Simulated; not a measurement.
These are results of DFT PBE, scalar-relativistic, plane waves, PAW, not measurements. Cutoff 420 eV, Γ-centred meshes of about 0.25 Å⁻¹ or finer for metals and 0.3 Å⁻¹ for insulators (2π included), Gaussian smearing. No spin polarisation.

Relaxed forms of Be2CdTe3:

Cell 1.

```
CELL_PARAMETERS angstrom
4.20118 0.00000 0.00000
-2.10059 3.63833 0.00000
0.00000 0.00000 10.53874
ATOMIC_POSITIONS crystal
Be 0.66667 0.33333 0.65248
Be 0.33333 0.66667 0.34820
Cd 0.00000 0.00000 0.00948
Te 0.66667 0.33333 0.88277
Te 0.00000 0.00000 0.27659
Te 0.33333 0.66667 0.58048
```

Cell 2.

```
CELL_PARAMETERS angstrom
6.30712 -3.64833 0.00000
6.30712 3.64833 0.00000
0.00000 0.00000 6.89270
ATOMIC_POSITIONS crystal
Be 0.48718 0.16876 0.49964
Be 0.16876 0.48718 0.99964
Be 0.51282 0.83124 0.99964
Be 0.83124 0.51282 0.49964
Cd 0.82554 0.17446 0.00017
Cd 0.17446 0.82554 0.50018
Te 0.46318 0.16372 0.14029
Te 0.83628 0.53682 0.14029
Te 0.20716 0.79284 0.08997
Te 0.16372 0.46318 0.64029
Te 0.53682 0.83628 0.64029
Te 0.79284 0.20716 0.58996
```

Cell 3.

```
CELL_PARAMETERS angstrom
-2.08494 6.30831 3.02312
2.08494 -6.30831 3.02312
2.08494 6.30831 -3.02312
ATOMIC_POSITIONS crystal
Be 0.67085 0.99964 0.67121
Be 0.32843 0.99964 0.32879
Cd 0.99320 0.99320 0.00000
Te 0.90971 0.72491 0.18480
Te 0.54012 0.72491 0.81520
Te 0.30770 0.80770 0.50000
```

Their energies and Kohn–Sham gaps, in order of energy:

```tsv
row	ΔE (meV/atom)	gap on mesh (eV)
a	0	1.95
b	10	1.76
c	64	1.52
```

Question: Which row belongs to which cell?

Answer: Row a is cell 2, row b is cell 3, row c is cell 1. Counting Te atoms around Be and Cd (those within 1.25 times the shortest such distance or 1.15 times the sum of covalent radii, 1.27 where that leaves under three): cell 1 (P3m1, 26.8 Å³/atom) has Be 4, Cd 4; cell 2 (Cmc2_1, 26.4 Å³/atom) has Be 4, Cd 4; cell 3 (Imm2, 26.5 Å³/atom) has Be 4, Cd 4.

Gaps are read on each cell's k mesh and can be smaller between its points; Kohn–Sham gaps at this level usually fall short of measured ones. The missing spin–orbit coupling can work the other way here. Spin–orbit coupling, which can matter for Te, is left out. With atoms moved at random, cell 2 came back. Cell 1 and cell 3 had no clear such test and can be saddle points.

Cost: 3 of the runs behind this (PBE cell relaxation; inputs of 6 to 12 atoms) took 77 s to 5.3 min of wall time each, on one thread of Arm Neoverse V2. Launch command: `dft run input.yaml --threads 1 --pin off --max-ram 2560MiB --backend cpu --events-out ev --progress --plain --runs-dir out`. The hosts were shared with other jobs. The program was a development build.
